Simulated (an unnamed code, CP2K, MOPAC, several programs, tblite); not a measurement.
Energy against volume for B2SbAs as one 4-atom ordering (P-4m2) on the zincblende lattice, at fixed shape and fractional coordinates, computed by several methods (PBE and r2SCAN, where shown, with plane waves in the unnamed code); the cell shown is that of r2SCAN. With free coordinates or axes held, a curve is too stiff, and on another method's shape its minimum isn't the method's own volume. Space group P-4m2 (No. 115), tetragonal; conventional cell a = 3.547 Å, c = 5.034 Å, 15.83 Å³ an atom. As has 4 B at 2.12 Å; B has 2 As at 2.12 Å and 2 Sb at 2.23 Å; Sb has 4 B at 2.23 Å. No spin polarisation. The prototype was imposed, so other structures may be more stable. Energies count from each curve's lowest point; fits are third-order Birch-Murnaghan.

```
As B Sb
1.0
     3.54706    0.00000    0.00000
     0.00000    3.54706    0.00000
     0.00000    0.00000    5.03423
As B Sb
1 2 1
Cartesian
  0.0000 0.0000 0.0000
  0.0000 1.7735 3.8758
  1.7735 0.0000 1.1584
  1.7735 1.7735 2.5171
```

**Question.** PBE/DZVP (CP2K), on the shape of the cell shown, gives

| V (Å³/atom) | E (meV/atom) |
| --- | --- |
| 13.935 | 143.11 |
| 14.885 | 41.94 |
| 15.835 | 0.00 |
| 16.785 | 1.73 |
| 17.735 | 35.62 |

What equilibrium volume and bulk modulus follow?

**Answer.** V₀ = 16.26 Å³ an atom and B₀ = 109 GPa.

PBE/SZV (CP2K), on the shape of the cell shown:
```tsv
V (Å³/atom)	E (meV/atom)
13.935	208.22
14.885	79.16
15.835	15.30
16.785	0.00
17.735	20.95
```
V₀ = 16.67 Å³ an atom and B₀ = 110 GPa.

PM7 (MOPAC), on the shape of the cell shown, as a cluster of 72 atoms at the zone centre:

| V (Å³/atom) | E (meV/atom) |
| --- | --- |
| 13.935 | 238.89 |
| 14.885 | 59.80 |
| 15.835 | 0.00 |
| 16.785 | 23.47 |
| 17.735 | 111.91 |

The points scatter about the fit by more than 0.3 meV an atom, so no fit is quoted.

light PBE (260 eV and a coarse mesh), on the shape of the cell shown:
```csv
V (Å³/atom),E (meV/atom)
14.568,66.42
15.201,35.28
15.835,0.00
16.468,13.84
17.101,29.53
17.735,54.48
```
The points scatter about the fit by more than 0.3 meV an atom, since at so low a cutoff the number of plane waves jumps with the volume, so no fit is quoted.

GFN1-xTB (tblite), on the shape of the cell shown, as a cluster of 72 atoms at the zone centre:
```csv
V (Å³/atom),E (meV/atom)
13.935,24.24
14.885,0.00
15.835,27.16
16.785,88.93
17.735,173.83
```
V₀ = 14.80 Å³ an atom and B₀ = 138 GPa.

Wall-clock times: PBE single point in the unnamed code (6 runs, 4 atoms), 0.75 to 1.1 s each on 2 threads. They ran on Arm Neoverse V1. Each time covers all that its run computed. The hosts were shared, so the times are rough. The unnamed code was a development build.
